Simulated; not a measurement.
# Electric field gradients in Ta5N6 under strain

The cell is a structure deposited in the COD, relaxed with PBE at fixed cell and then changed (z stretched by 1 %, ions relaxed).

```xyz
22
Lattice="5.1760 0.0000 0.0000 -2.5880 4.4825 0.0000 0.0000 0.0000 10.4565" Properties=species:S:1:pos:R:3 pbc="T T T"
Ta    0.0000    2.9884    0.0000
Ta    2.5880    1.4942    5.2283
Ta    2.5880    1.4942    0.0000
Ta    0.0000    2.9884    5.2283
Ta    1.6812    0.0000    2.6141
Ta    0.8406    1.4560    7.8424
Ta   -0.8406    1.4560    2.6141
Ta    3.4948    0.0000    7.8424
Ta    1.7474    3.0265    2.6141
Ta   -1.7474    3.0265    7.8424
N     1.7532    0.0000    6.5025
N     0.8766    1.5183    1.2742
N    -0.8766    1.5183    6.5025
N     3.4228    0.0000    1.2742
N     1.7114    2.9642    6.5025
N    -1.7114    2.9642    1.2742
N    -1.7114    2.9642    3.9541
N     1.7114    2.9642    9.1823
N     3.4228    0.0000    3.9541
N    -0.8766    1.5183    9.1823
N     0.8766    1.5183    3.9541
N     1.7532    0.0000    9.1823
```

Atoms are numbered from 1 in the order listed; like atoms form one site, named after its first atom.

Level of theory: DFT, PBE, plane waves and PAW, scalar-relativistic, 420 eV cutoff, Γ-centred 8×8×4 k-points, Fermi–Dirac smearing 0.05 eV.

V_zz is the principal component of the electric field gradient with the largest magnitude, η = (V_xx − V_yy)/V_zz and C_Q = eQV_zz/h.

¹⁸¹Ta: I = 7/2, Q = 3170 mb; ¹⁴N: I = 1, Q = 20.44 mb. Quadrupole moments are those of Pyykkö's year-2017 table.

```
site    atoms (order as listed)          first shell  V_zz (10²¹ V/m²)     η  C_Q (MHz)
 Ta1                 1, 2, 3, 4        6 N at 2.13 Å             -1.55  0.00       -119
 Ta5          5, 6, 7, 8, 9, 10   6 N at 2.18–2.20 Å            -10.32  0.16       -791
   N  11, 12, 13, 14, 15, 16, …  5 Ta at 2.13–2.20 Å              0.67  0.85      0.330
```

An axis of threefold or higher order runs through Ta1, so V_zz lies along it and η is zero.

With no gap above 0.1 eV, as in a metal, the gradients converge slowly in k; expect changes of a tenth or more on a denser mesh. Without spin–orbit coupling the gradients at and beside Ta can be off by some per cent, at some sites by more. With these PAW files V_zz is typically within 2 to 3 % of all-electron values, but misses above 10 % occur on Ta.

Run time: the run behind this (22 atoms in its input) took 15 s of wall time on 4 threads of AMD EPYC 9R45 (Zen 5), with a peak memory of 1.4 GiB. Command: `dft run input.yaml --threads 4 --pin off --max-ram 8192MiB --backend cpu --events-out ev --progress --plain --runs-dir out`. The host was shared, and the program was a development build.
